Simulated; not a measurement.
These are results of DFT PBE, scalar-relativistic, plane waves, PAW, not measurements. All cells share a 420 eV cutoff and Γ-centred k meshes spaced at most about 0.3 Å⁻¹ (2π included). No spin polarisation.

All energies are static (0 K, no zero-point motion).

Two forms of Hf2SnSe6 were relaxed alike.

A.

```
Hf Sn Se
1.0
     3.30594    1.90868    7.18236
    -3.30594    1.90868    7.18236
     0.00000   -3.81737    7.18236
Hf Sn Se
2 1 6
Direct
  0.16665 0.16665 0.16665
  0.83335 0.83335 0.83335
  0.50000 0.50000 0.50000
  0.23405 0.57367 0.91318
  0.91318 0.23405 0.57367
  0.57367 0.91318 0.23405
  0.76595 0.42633 0.08682
  0.42633 0.08682 0.76595
  0.08682 0.76595 0.42633
```

B.

```
Hf Sn Se
1.0
     3.80506    0.00000    0.00000
    -1.90253    3.29527    0.00000
     0.00000    0.00000   21.19257
Hf Sn Se
2 1 6
Direct
  0.00000 0.00000 0.33432
  0.00000 0.00000 0.66568
  0.00000 0.00000 0.00000
  0.66667 0.33333 0.26061
  0.66667 0.33333 0.59198
  0.66667 0.33333 0.92375
  0.33333 0.66667 0.07625
  0.33333 0.66667 0.40802
  0.33333 0.66667 0.73939
```

Problem. Which arrangement of the elements on these sites is preferred, and by what margin?

Solution. B is lower, by 48 meV/atom. The two share one framework of sites and differ in which element sits where. A has Hf and Sn ordered on cadmium iodide sites, space group R-3 (No. 148), 30.2 Å³/atom and a gap of 0.17 eV on its mesh; B has Hf and Sn ordered on cadmium iodide sites, space group P-3m1 (No. 164), 29.5 Å³/atom and a gap of 0.45 eV. Counting Se atoms around Hf and Sn (those within 1.25 times the shortest such distance or 1.15 times the sum of covalent radii), A and B both have Hf 6, Sn 6. Both come from invented guesses.

No dispersion correction is applied, so the spacing and binding between layers, chains or molecules are poorly described (R-3, P-3m1), and this can change margins and order among such cells. These runs have no spin–orbit coupling, which can matter for Hf. Kohn–Sham gaps at this level usually fall short of measured ones. Cells relaxed within their symmetry can be saddle points.
